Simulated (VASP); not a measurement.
# BeS in VASP 6.6.1, single-point calculation

INCAR

```
EDIFF = 1E-7
GGA = CA
LWAVE = .FALSE.
ISMEAR = -1
SIGMA = 0.02
LASPH = .TRUE.
ENCUT = 520
NSW = 0
PREC = Accurate
LREAL = Auto
LCHARG = .FALSE.
IBRION = -1
ISIF = 2
NELM = 120
NBANDS = 11
```

KPOINTS

```
KPOINTS created by Atomic Simulation Environment
0
Monkhorst-Pack
8 8 8
0 0 0
```

POSCAR

```
Be S
 1.0000000000000000
    -0.0083000000000000    2.4096000000000002    2.3793000000000002
     2.4880000000000000    0.0256000000000000    2.3454000000000002
     2.5222000000000002    2.4100000000000001   -0.0087000000000000
 Be  S
   1   1
Cartesian
  2.4988274900000000  2.4121509600000000  4.5649160100000001
  1.2882974500000000  1.1442051600000001  1.1454284400000001
```

The recommended LDA PAW datasets give the neutral cell 8 valence electrons.

Command

```
mpirun -np 1 vasp_std
```

How does this run end, and what does it give?

It converged. Results: gap between bands v and c on the k mesh 2.67 eV; least direct gap on the k mesh 5.12 eV; pressure -1.6 GPa; largest force 1.35 eV/Å. Band v is the last that the valence electrons fill when counted band by band, and c is the next.

OSZICAR

```
N       E                     dE             d eps       ncg     rms          rms(c)
DAV:   1     0.175341765095E+02    0.17534E+02   -0.37426E+03  5640   0.619E+02
DAV:   2    -0.102150873564E+02   -0.27749E+02   -0.26639E+02  7356   0.108E+02
DAV:   3    -0.112728229039E+02   -0.10577E+01   -0.10560E+01  7153   0.217E+01
DAV:   4    -0.112789091967E+02   -0.60863E-02   -0.60856E-02  6693   0.188E+00
DAV:   5    -0.112789583629E+02   -0.49166E-04   -0.49166E-04  7135   0.167E-01    0.582E+00
DAV:   6    -0.110905821726E+02    0.18838E+00   -0.15312E-01  6393   0.181E+00    0.384E+00
DAV:   7    -0.110217661405E+02    0.68816E-01   -0.15198E-01  6685   0.189E+00    0.920E-01
DAV:   8    -0.110213398443E+02    0.42630E-03   -0.82077E-03  6722   0.516E-01    0.221E-01
DAV:   9    -0.110212969245E+02    0.42920E-04   -0.36804E-04  6626   0.126E-01    0.618E-02
DAV:  10    -0.110212942451E+02    0.26795E-05   -0.24898E-05  6713   0.274E-02    0.171E-02
DAV:  11    -0.110212964103E+02   -0.21653E-05   -0.27852E-06  6552   0.112E-02    0.107E-02
DAV:  12    -0.110212963900E+02    0.20373E-07   -0.85413E-08  4923   0.207E-03
   1 F= -.11021296E+02 E0= -.11021296E+02  d E =-.453245E-12
```

The shifted mesh misses Γ, so a band edge there is missed.

On sound settings LDA gives a gap of 2.40 eV on its mesh and a pressure of -1.6 GPa for the intended cell.

The VASP run behind this (2 atoms in its input) needed 53 s on one MPI rank of Intel Xeon 6975P-C. The host was shared with other jobs.
